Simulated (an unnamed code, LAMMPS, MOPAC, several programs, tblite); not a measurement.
**MoS2 (bilayer, stacking AB) from semi-empirical methods to plane-wave DFT**

A MoS2 bilayer, stacking AB, relaxed with r2SCAN+rVV10 in the unnamed code, was computed with several methods. In-plane lattice: a = 3.173 Å, b = 3.173 Å, γ = 120.0°; thickness between the outer nuclei 9.33 Å. Mo has 6 S at 2.40 Å; S has 3 Mo at 2.40 Å. Note: simulated data, non-magnetic, for a generated structure that need not be the stable one.

```xyz
6
Lattice="3.1734 0.0000 0.0000 -1.5867 2.7482 0.0000 0.0000 0.0000 43.3800" Properties=species:S:1:pos:R:3 pbc="T T F"
Mo    0.0000    1.8321   10.8918
S     1.5867    0.9161   12.4468
S     1.5867    0.9161    9.3361
Mo    1.5867    0.9161   17.1086
S     0.0000    0.0000   18.6637
S     0.0000    0.0000   15.5530
```
Two periodic directions, a and b.

Gaps and times are for a single point on this cell. Times are rough, from shared hosts (Arm Neoverse V1), and each method has its own mesh and cell size. PM6 (MOPAC): levels, charges or heat of formation failed a check of plausibility, so no values are given. PM6 (MOPAC), PM7 (MOPAC), GFN1-xTB (tblite), GFN2-xTB (tblite) treat a cluster of cells at its zone centre, which samples few k points: where these miss a band edge, the gap comes out too large for that reason alone. Gaps from k meshes are read at a limited set of points (mesh, symmetry points, PBE's band edges), so each method's own least gap may be somewhat smaller. Force fields have no electrons; where one was fitted to this phase, its volume and modulus reflect the fit. xTB and the PM methods were fitted mostly to molecules, and can miss a solid's gap by electronvolts. d marks a direct gap, i an indirect one (no mark: not told apart), a dash a value that wasn't computed or didn't pass its checks.

| method | kind | gap (eV) | atoms computed | processor time |
| --- | --- | --- | --- | --- |
| MoS.rebomos (LAMMPS) | force field | – | 6 | – |
| GFN1-xTB (tblite) | tight binding | 1.60 | 54 | – |
| GFN2-xTB (tblite) | tight binding | 1.78 | 54 | – |
| light PBE (260 eV, its own mesh) | light plane-wave | 1.17 i | 6 | 7.3 s |
| PBE | semilocal | 1.19 i | 6 | 36 s |
| PM7 (MOPAC) | semi-empirical | 3.90 | 54 | – |
| PM6 (MOPAC) | semi-empirical | – | 54 | – |
| r2SCAN | semilocal | 1.26 i | 6 | 87 s |

Against r2SCAN (1.26 eV) the nearest gap at the points sampled is that of PBE (-0.08 eV) and the farthest that of PM7 (MOPAC) (+2.63 eV). r2SCAN is only a yardstick of convenience: semilocal gaps usually lie below measured ones, which GLLB-SC and hybrids aim to mend.

Runs without a result: GLLB-SC (GPAW) (single point).

The runs are scalar-relativistic, without spin-orbit coupling.
